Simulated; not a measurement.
All numbers below come from an electronic-structure code, DFT PBE, scalar-relativistic, plane waves, PAW. Settings: cutoff 420 eV, Γ-centred meshes spaced at most about 0.3 Å⁻¹, and about 0.25 Å⁻¹ or finer for metals (2π included), Gaussian smearing. No spin polarisation.

Temperature and zero-point effects are left out.

Task: Which of these relaxed structures of SiSn2 is the lowest in energy?
A.

```cif
data_structure
_symmetry_space_group_name_H-M 'P-3m1'
_symmetry_Int_Tables_number 164
_cell_length_a 4.4249
_cell_length_b 4.4249
_cell_length_c 10.8720
_cell_angle_alpha 90.000
_cell_angle_beta 90.000
_cell_angle_gamma 120.000
_cell_volume 184.35
loop_
_atom_site_label
_atom_site_type_symbol
_atom_site_symmetry_multiplicity
_atom_site_Wyckoff_symbol
_atom_site_fract_x
_atom_site_fract_y
_atom_site_fract_z
_atom_site_occupancy
Si1 Si 2 c 0.00000 0.00000 0.39121 1
Sn1 Sn 2 d 0.33333 0.66667 0.05138 1
Sn2 Sn 2 d 0.66667 0.33333 0.68497 1
```

B.

```cif
data_structure
_symmetry_space_group_name_H-M 'Pnnm'
_symmetry_Int_Tables_number 58
_cell_length_a 5.6424
_cell_length_b 6.9120
_cell_length_c 4.0599
_cell_angle_alpha 90.000
_cell_angle_beta 90.000
_cell_angle_gamma 90.000
_cell_volume 158.34
loop_
_atom_site_label
_atom_site_type_symbol
_atom_site_symmetry_multiplicity
_atom_site_Wyckoff_symbol
_atom_site_fract_x
_atom_site_fract_y
_atom_site_fract_z
_atom_site_occupancy
Si1 Si 2 a 0.00000 0.00000 0.00000 1
Sn1 Sn 4 g 0.20928 0.36462 0.00000 1
```

C.

```cif
data_structure
_symmetry_space_group_name_H-M 'P6/mmm'
_symmetry_Int_Tables_number 191
_cell_length_a 5.2805
_cell_length_b 5.2805
_cell_length_c 3.0177
_cell_angle_alpha 90.000
_cell_angle_beta 90.000
_cell_angle_gamma 120.000
_cell_volume 72.87
loop_
_atom_site_label
_atom_site_type_symbol
_atom_site_symmetry_multiplicity
_atom_site_Wyckoff_symbol
_atom_site_fract_x
_atom_site_fract_y
_atom_site_fract_z
_atom_site_occupancy
Si1 Si 1 a 0.00000 0.00000 0.00000 1
Sn1 Sn 2 d 0.33333 0.66667 0.50000 1
```

Result: A. The next of these, B, lies 121 meV/atom higher. Forms: A P-3m1; B marcasite type, Pnnm; C P6/mmm. Counting Si atoms around Sn (those within 1.25 times the shortest such distance or 1.15 times the sum of covalent radii; a plus sign parts nearer from farther groups; the shortest distance is added where it is long for a bond; a slash parts the counts of unlike sites): A has Sn 3/3+3 from 4.5 Å; B has Sn 3; C has Sn 6 from 3.4 Å. All come from invented guesses. Even the lowest of the cells shown lies +0.11 eV/atom against the elements.

Cells relaxed within their symmetry can be saddle points. Some candidate types were left out of the draw beforehand, so a known form may be missing.
